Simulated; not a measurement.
**Si₄N polymorphs, one row open**

Theory: DFT PBE, scalar-relativistic, plane waves, PAW. Settings: cutoff 420 eV, Γ-centred meshes spaced at most about 0.3 Å⁻¹, and about 0.25 Å⁻¹ or finer for metals (2π included), Gaussian smearing. No spin polarisation.

These are static total energies at zero pressure. Rows are sorted by volume; energies count from the lowest form computed. Coordination counts Si atoms around N (those within 1.25 times the shortest such distance or 1.15 times the sum of covalent radii; the shortest distance is added where it is long for a bond; a slash parts the counts of unlike sites). The table shows 5 of 8 forms computed.

```
row    form    source  atoms    coordination  V (Å³/atom)  gap on mesh (eV)  ΔE (meV/atom)
  1  I4/mmm  invented      5  N 8 from 2.3 Å         12.9                 0            644
  2   Pm-3m  invented      5             N 6         13.2                 0              ?
  3     R3m  invented      5             N 4         13.9                 0            101
  4      P1  invented     10           N 3/4         14.1                 0              0
  5    Immm  invented      5             N 4         16.4                 0            282
```

The cell of row 2:

```cif
data_structure
_symmetry_space_group_name_H-M 'Pm-3m'
_symmetry_Int_Tables_number 221
_cell_length_a 4.0387
_cell_length_b 4.0387
_cell_length_c 4.0387
_cell_angle_alpha 90.000
_cell_angle_beta 90.000
_cell_angle_gamma 90.000
_cell_volume 65.88
loop_
_atom_site_label
_atom_site_type_symbol
_atom_site_symmetry_multiplicity
_atom_site_Wyckoff_symbol
_atom_site_fract_x
_atom_site_fract_y
_atom_site_fract_z
_atom_site_occupancy
Si1 Si 3 d 0.50000 0.00000 0.00000 1
Si2 Si 1 b 0.50000 0.50000 0.50000 1
N1 N 1 a 0.00000 0.00000 0.00000 1
```

Question: Estimate the missing energy, and say where the row ranks.

Answer: 0.64 eV/atom, which puts it level, within the accuracy, with row 1, the highest in the table. Counting Si atoms around N, row 2 has N 6 and the lowest form (row 4) has N 3/4. The lowest form (row 4) holds Si–Si nets (shortest 2.35 Å); in row 2 the shortest Si–Si distance is 2.86 Å, near bonding range too.

An observed structure of this formula, if there is one, may be missing.

For metals, differences of a few meV/atom aren't resolved. Cells relaxed within their symmetry can be saddle points. Some types were kept out of the candidates beforehand, so the set may lack a known form.

The energies favour structures that let both elements keep their usual covalent bonding. In row 2 silicon forms a close-packed, fcc-like array with nitrogen in octahedral holes. The Si–Si contacts of 2.86 Å are stretched and weak, and silicon has too few valence electrons to form a strong directional bond to each of its many neighbours. Nitrogen, which prefers a few short bonds to silicon, is also overcoordinated. The P1 form avoids much of this cost, with Si–Si contacts of 2.35 Å, typical of tetrahedral silicon, and low-coordinate nitrogen. Nitrogen coordination alone doesn't set the order: R3m and Immm share N 4 but differ clearly in energy, so the silicon framework probably matters as well.

The zero gaps of the five-atom cells follow from an odd electron count without spin polarisation, and so say little about bonding; in P1 the count is even and doesn't force a metal. The ranking doesn't show that any form would resist separation into silicon and Si₃N₄.
